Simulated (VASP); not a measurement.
# BP in VASP: how settings move the PBE single point

Aim: see what changed inputs do to the PBE single point of BP in the zincblende structure, under -2.5 % biaxial strain in x and y, z held.

Code: VASP 6.6.1. PAW datasets, plane waves. Calculated at 0 K for a non-magnetic cell.

## (1) The cell

The cell comes from an earlier relaxation with r2SCAN in another program, then strained, with the atoms relaxed again.

Space group I-4m2 (No. 119), tetragonal; a = 3.128 Å, c = 4.537 Å in the conventional setting, 11.10 Å³ an atom. B has 4 P at 1.93 Å; P has 4 B at 1.93 Å.

Coordinates:

```xyz
2
Lattice="0.0000 2.2118 2.2683 2.2118 0.0000 2.2683 2.2118 2.2118 0.0000" Properties=species:S:1:pos:R:3 pbc="T T T"
B     0.0000    0.0000    0.0000
P     1.1059    1.1059    1.1342
```

## (2) Baseline

Contents of INCAR:

```
ENCUT = 520.000000
SIGMA = 0.020000
EDIFF = 1.00e-07
GGA = PE
PREC = Accurate
IBRION = -1
ISIF = 2
ISMEAR = -1
NBANDS = 11
NELM = 120
NSW = 0
LASPH = .TRUE.
LCHARG = .FALSE.
LWAVE = .FALSE.
LREAL = .FALSE.
```

Contents of KPOINTS:

```
KPOINTS created by Atomic Simulation Environment
0
Gamma
10 10 10
0 0 0
```

Contents of POSCAR:

```
B  P
 1.0000000000000000
     0.0000000000000000    2.2118346121000001    2.2683156724000000
     2.2118346121000001    0.0000000000000000    2.2683156724000000
     2.2118346121000001    2.2118346121000001    0.0000000000000000
 B   P
   1   1
Cartesian
  0.0000000000000000  0.0000000000000000  0.0000000000000000
  1.1059173060500000  1.1059173060500000  1.1341578362000000
```

A file KPOINTS_OPT adds named points for the levels; it doesn't enter the self-consistent loop.

Potentials: the recommended PBE PAW datasets, 8 valence electrons.

On the command line:

```bash
mpirun -np 1 vasp_std
```

## (3) Variant 1

Changes to INCAR since step 2:

```diff
@@ -15 +15,2 @@
 LREAL = .FALSE.
+ALGO = Normal
```

Contents of KPOINTS:

```
KPOINTS created by Atomic Simulation Environment
0
Monkhorst-Pack
10 10 10
0 0 0
```

POSCAR is that of step 2.

## (4) Variant 2

Contents of INCAR:

```
ENCUT = 520.000000
EDIFF = 1.00e-07
PREC = Accurate
IBRION = -1
ISIF = 2
NBANDS = 11
NSW = 0
LASPH = .TRUE.
LCHARG = .FALSE.
LWAVE = .FALSE.
LREAL = .FALSE.
IVDW = 12
ISMEAR = -5
SIGMA = 0.1
GGA = AM
NELM = 72
```

KPOINTS is that of step 2.

POSCAR is that of step 2.

## (5) Variant 3

Changes to INCAR since step 2:

```diff
@@ -9,3 +9,2 @@
 NBANDS = 11
-NELM = 120
 NSW = 0
@@ -15 +14,2 @@
 LREAL = .FALSE.
+NELM = 94
```

Contents of KPOINTS:

```
KPOINTS created by Atomic Simulation Environment
0
Gamma
1 1 1
0 0 0
```

POSCAR is that of step 2.

**Question.** What will these runs give? Wanted: for each run, changed; ending; energy change; pressure; electronic steps; usable.

The runs gave:

| run | changed | ending | energy change (meV/atom) | pressure (GPa) | gap on the mesh (eV; negative: overlap) | electronic steps | time | usable |
| --- | --- | --- | --- | --- | --- | --- | --- | --- |
| ref. | – | converged | 0 | 10.2 | 0.97 | 14 | 7.3 s | yes |
| 1 | ALGO = Normal, shifted mesh | converged | -0.2 | 10.2 | 1.19 | 14 | 16 s | yes |
| 2 | IVDW = 12, ISMEAR = -5, SIGMA = 0.1, GGA = AM, NELM = 72 | refused | – | – | – | – | 0.4 s | no |
| 3 | mesh 1×1×1 | converged | 11342.5 | 124.5 | 2.82 | 13 | 1.1 s | no |

Of 3 altered inputs, 1 gave no result, 1 ended normally on a faulty or unsound input, 1 gave usable results. «ALGO = Normal, shifted mesh» moves the energy by -0.2 meV/atom.
